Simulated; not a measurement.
Start of a relaxation of Mg2ZnTe3:

```cif
data_structure
_symmetry_space_group_name_H-M 'P 1'
_symmetry_Int_Tables_number 1
_cell_length_a 9.2947
_cell_length_b 9.2947
_cell_length_c 9.2947
_cell_angle_alpha 154.158
_cell_angle_beta 154.158
_cell_angle_gamma 36.870
_cell_volume 152.36
loop_
_atom_site_label
_atom_site_type_symbol
_atom_site_fract_x
_atom_site_fract_y
_atom_site_fract_z
_atom_site_occupancy
Mg1 Mg 0.83333 0.83333 0.00000 1
Mg2 Mg 0.16667 0.16667 0.00000 1
Zn1 Zn 0.50000 0.50000 0.00000 1
Te1 Te 0.00000 0.00000 0.00000 1
Te2 Te 0.66667 0.66667 0.00000 1
Te3 Te 0.33333 0.33333 0.00000 1
```

Theory: DFT PBE, scalar-relativistic, plane waves, PAW. Cutoff 420 eV, Gaussian smearing, Γ-centred meshes. Cell and atoms relax on a converged mesh. In metals the finer mesh still leaves noise of several meV/atom or more. The steps can't lower the symmetry of their start. No spin polarisation.

A guess keeps its type if space group and coordination stay and the shape of the cell changes little (axis ratios within about 15 %, angles within 6°); the volume may change.

Q: Does it keep its structure type, or change into something else?

A: It keeps its type. The symmetry stays I4/mmm (No. 139). The volume per atom grows by 2.0 %, from 25.4 to 25.9 Å³. The shortest distance goes from 2.94 Å (Mg–Te and Zn–Te) to 2.93 Å (Zn–Te). The ratio c/a of the conventional cell changes by a factor of 1.01. Counting neighbours within 15 % of an atom's shortest distance, the start has Mg 6, Te 6, Zn 6 and the end Mg 6, Te 6, Zn 6.

The last run used a 12×12×12 mesh for its 6-atom cell and Gaussian smearing of 0.10 eV. These runs have no spin–orbit coupling, which can matter for Te. A structure relaxed within its symmetry needn't be a true minimum. Another cell of Mg2ZnTe3 relaxed alike, in P-6m2, lies 17 meV/atom lower, so this cell isn't the stable form at this level.

Wall time of the runs, where recorded: PBE single point (6 atoms), 37 s; PBE cell relaxation (2 runs, 6 to 12 atoms), 15 to 16 min each. They ran on one thread of Intel Xeon at 2.5 GHz (Skylake/Cascade Lake). Launch command: `dft run input.yaml --threads 1 --pin off --max-ram 2560MiB --backend cpu --events-out ev --progress --plain --runs-dir out`. The times give a sense of scale, and aren't a controlled comparison. The hosts were shared, and the program was a development build.
